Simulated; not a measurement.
This Si structure is the end of a relaxation. The cell was found from a structure generator's guess, not taken from experiment.

Level of theory: DFT PBE, scalar-relativistic, plane waves, PAW. Cutoff 420 eV, Γ-centred mesh, Gaussian smearing, no spin polarisation.

```yaml
crystal:
  lattice:
    - [-2.40763, 2.40763, 1.32430]
    - [2.40763, -2.40763, 1.32430]
    - [2.40763, 2.40763, -1.32430]
  atoms:
    - { symbol: Si, position: [0.50000, 0.50000, 0.00000] }
    - { symbol: Si, position: [0.25000, 0.75000, 0.50000] }
```

Energies count from the standard state of Si at the same level.

Question: What space group does it have?

Answer: I4_1/amd (No. 141), the beta-tin type. Conventional cell: a = 4.815 Å, c = 2.649 Å. Si has 4 Si at 2.50 Å and 2 Si at 2.65 Å.

Question: How far does it lie from the standard state of Si?

Answer: +0.29 eV/atom. It lies above the standard state, so it could only be metastable.

Question: Is it a metal?

Answer: Yes, bands cross the Fermi level on the 24×24×24 mesh.

The last run used a 24×24×24 mesh for its 2-atom cell and Gaussian smearing of 0.10 eV. The end has Imma (No. 74) at a tolerance of 0.01 Å; the cell shown is made exact in the group found at 0.05 Å. This cell was reached by moving the atoms of another relaxed cell at random and relaxing again, last within the group found; it had no such test of its own.

Wall time of the runs with 2 atoms in the input, where recorded: PBE single point, 0.93 s; PBE cell relaxation, 2 min. They ran on one thread of Intel Xeon 6975P-C (Granite Rapids). Launch command: `dft run input.yaml --threads 1 --pin off --max-ram 2560MiB --backend cpu --events-out ev --progress --plain --runs-dir out`. This isn't a like-for-like benchmark. The hosts were shared, so the times are rough. The program was a development build.
